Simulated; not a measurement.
An input:

```yaml
crystal:
  lattice:
    - [3.0720205538, 0.0, 0.0]
    - [-1.5360102769, 2.6604478405, 0.0]
    - [0.0, 0.0, 10.4102146249]
  atoms:
    - { symbol: As, position: [0.0, 1.0, 0.0] }
    - { symbol: As, position: [0.0, 1.0, 0.5] }
    - { symbol: As, position: [0.3333333333, 0.6666666667, 0.25] }
    - { symbol: As, position: [0.6666666667, 0.3333333333, 0.75] }
hamiltonian:
  xc: rpbe
  pseudopotentials:
    kind: paw
    paw:
      As: "pseudopotentials/As.paw"
basis:
  ecutwfc: 420
  fft_grid_basis: typed
kpoints:
  mp_grid: { grid: [14, 14, 4], shift: [0, 0, 0] }
magnetization:
  spin_polarized: false
scf:
  occupations: { method: fermi_dirac, width: 0.1 }
  lower_state_search: "off"
output:
  stress: true
```

Output

```
Engine: dft, x86_64-unknown-linux-gnu
Pseudopotentials: kind: paw
Pseudopotential: As, paw, valence charge 15, recommended cutoff 420 eV (normal) 
Functional definition: RPBE
  parameter kappa = 0.804
  parameter beta = 0.06672455060314922
  exchange = rpbe_x(kappa = kappa, mu = beta*pi^2/3)
  correlation = pbe_c(beta = beta)
Crystal: 4 atoms, lattice volume = 85.082 Å³
Basis set: ecut = 420 eV, 1643 PW (Γ)
Bands: 35, of which v1, the nominal top of the filled ones, is band 30 counted from 1 (29 counted from 0)
Symmetry: 24 space group operations
Space group: P63/mmc (ITA 194), of the structure as read, at distance tolerance 4.4e-5 Å
k-points: 72 of 784
Non-local potential: As, projectors of the file, l = 0: 2, l = 1: 2, l = 2: 3, l = 3: 1
PAW form: soft (Blöchl's): semilocal exchange-correlation on the pseudo side does not see the compensation charge
PAW frozen core: As, regenerated for the run's functional, and the local potential with it (the file was generated under x = pbe(κ = 0.804, μ = 0.2195149727645171), c = pbe(β = 0.06672455060314922))
PAW one-centre angular grid: As, 590 points (default); XC on 64 Gauss nodes
Initial density: superposition of atomic densities (neutral atoms: chi_scale 0, normalization atom), corrected by the library's trained network
Initial wavefunctions: pseudopotential atomic-orbital guess
Functional: x = rpbe, c = pbe(β = 0.06672455060314922)
SCF iter   1: F=—  HF=-19445.669870 eV  |F-HF|=—  |Δ(HF+E_count)|=         —  Δρ=2.16e-3  dr2=2.63e-3  ethr=1.77e-3  ⟨swp⟩=5.4  Hψ=8700  notcnv=0
SCF iter   2: F=—  HF=-19445.669142 eV  |F-HF|=—  |Δ(HF+E_count)|=   7.28e-4  Δρ=1.28e-3  dr2=1.24e-3  ethr=4.38e-6  ⟨swp⟩=2.0  Hψ=4889  notcnv=0
SCF iter   3: F=—  HF=-19445.669307 eV  |F-HF|=—  |Δ(HF+E_count)|=   1.64e-4  Δρ=5.99e-4  dr2=3.12e-4  ethr=2.06e-6  ⟨swp⟩=2.0  Hψ=3151  notcnv=0
SCF iter   4: F=—  HF=-19445.669303 eV  |F-HF|=—  |Δ(HF+E_count)|=   3.31e-6  Δρ=1.15e-4  dr2=7.65e-6  ethr=5.19e-7  ⟨swp⟩=2.0  Hψ=3204  notcnv=0
SCF iter   5: F=—  HF=-19445.669305 eV  |F-HF|=—  |Δ(HF+E_count)|=   1.95e-6  Δρ=2.12e-5  dr2=3.31e-7  ethr=1.27e-8  ⟨swp⟩=2.2  Hψ=4547  notcnv=0
SCF iter   6: F=-19445.669305 eV  HF=-19445.669305 eV  |F-HF|=4.80e-8  |Δ(HF+E_count)|=   1.72e-7  Δρ=5.44e-6  dr2=2.74e-8  ethr=1.67e-10  ⟨swp⟩=4.0  Hψ=9310  notcnv=0
SCF 1 converged in 6 iterations: F = -19445.669305 eV  dr2 = 2.74e-8
SCF converged after 6 iterations
Free energy (F): -19445.669305 eV
Harris-Foulkes:  -19445.669305 eV  (|F-HF|=4.80e-8)
Internal energy: -19445.592526 eV  (E = F + TS)
E sigma→0 (E₀):  -19445.630915 eV
Entropy (-TS):   -0.076780 eV (-19.195 meV/atom)
Fermi energy:    10.832989 eV
--- Per-component energies (eV) ---
  E_band       = -918.609987
  E_kinetic    = 400.037509
  E_local      = -6199.542504  (includes V_loc(G=0)·N_el)
  E_nonlocal   = -2690.637237
  E_hartree    = 3469.603683
  E_xc         = -313.431328
  E_vxc        = -311.475559  (∫ρ·V_xc dr)
  E_paw        = -7357.321923  (= ΣΔE_a)
  E_vpaw       = 943.808771  (= ΣTr[D̂ρ^β])
  E_aug_tail   = 0.000027  (compensation charges beyond the density's cutoff)
  E_ewald      = -6753.364132
  E_core_change = -0.936620  (= ΣΔE_core)
  E_smearing   = -0.076780  (= −TS)
  E_closure    = 0.000000  (closes the sum)
  Σ components = -19445.669305   (vs F -19445.669305, Δ=0.00e0)
--- Stress (GPa, compression-positive) ---
       -5.235043      -0.000000       0.000000
        0.000000      -5.235043       0.000000
        0.000000       0.000000      -4.338644
  P = ⅓ Tr σ = -4.9362 GPa (-49.362 kbar)
```

Time and hardware: the RPBE equation of state behind this (4 atoms in its input) took 1.6 s on 2 threads of AMD EPYC 9R45 (Zen 5). The host was shared, and the program was a development build.
